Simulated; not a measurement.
**KNb2: before and after**

These are results of DFT PBE, scalar-relativistic, plane waves, PAW, not measurements. All cells share a 420 eV cutoff and Γ-centred k meshes spaced at most 0.3 Å⁻¹ (0.19 for metals, 2π included).

The start was the cubic Laves (C15) type (Fd-3m, No. 227), relaxed within its symmetry. A cell of 6 atoms (1 times the primitive one) was then disturbed at random, relaxed without symmetry and relaxed once more on a fine mesh. For metals, differences of a few meV/atom aren't resolved.

Before:

```cif
data_structure
_symmetry_space_group_name_H-M 'Fd-3m:1'
_symmetry_Int_Tables_number 227
_cell_length_a 8.3776
_cell_length_b 8.3776
_cell_length_c 8.3776
_cell_angle_alpha 90.000
_cell_angle_beta 90.000
_cell_angle_gamma 90.000
_cell_volume 587.97
loop_
_atom_site_label
_atom_site_type_symbol
_atom_site_symmetry_multiplicity
_atom_site_Wyckoff_symbol
_atom_site_fract_x
_atom_site_fract_y
_atom_site_fract_z
_atom_site_occupancy
K1 K 8 b 0.00000 0.00000 0.50000 1
Nb1 Nb 16 c 0.12500 0.12500 0.12500 1
```

After:

```
K Nb
1.0
     0.00000    4.34277    4.34277
     4.34277    0.00000    4.34277
     4.34277    4.34277    0.00000
K Nb
2 4
Direct
  0.25000 0.25000 0.25000
  0.50000 0.50000 0.50000
  0.89302 0.89302 0.32095
  0.32095 0.89302 0.89302
  0.89302 0.32095 0.89302
  0.89302 0.89302 0.89302
```

**Question.** Is this a distortion of the same structure or a reconstruction, and what lowers the energy?

**Answer.** A distortion: the K–Nb network is kept, and Fd-3m (No. 227) becomes F-43m (No. 216). Each Nb has on average 3 Nb contacts in place of 6, shorter on average (2.96 → 2.63 Å).

**Question.** What does it gain?

**Answer.** 87 meV/atom, with the volume going from 24.50 to 27.30 Å³/atom. Against the elements the energy goes from 1.35 to 1.26 eV/atom, so the compound stays hypothetical.

Cost: 4 runs of about 16 core-minutes in all, on Arm Neoverse V2 (shared hosts).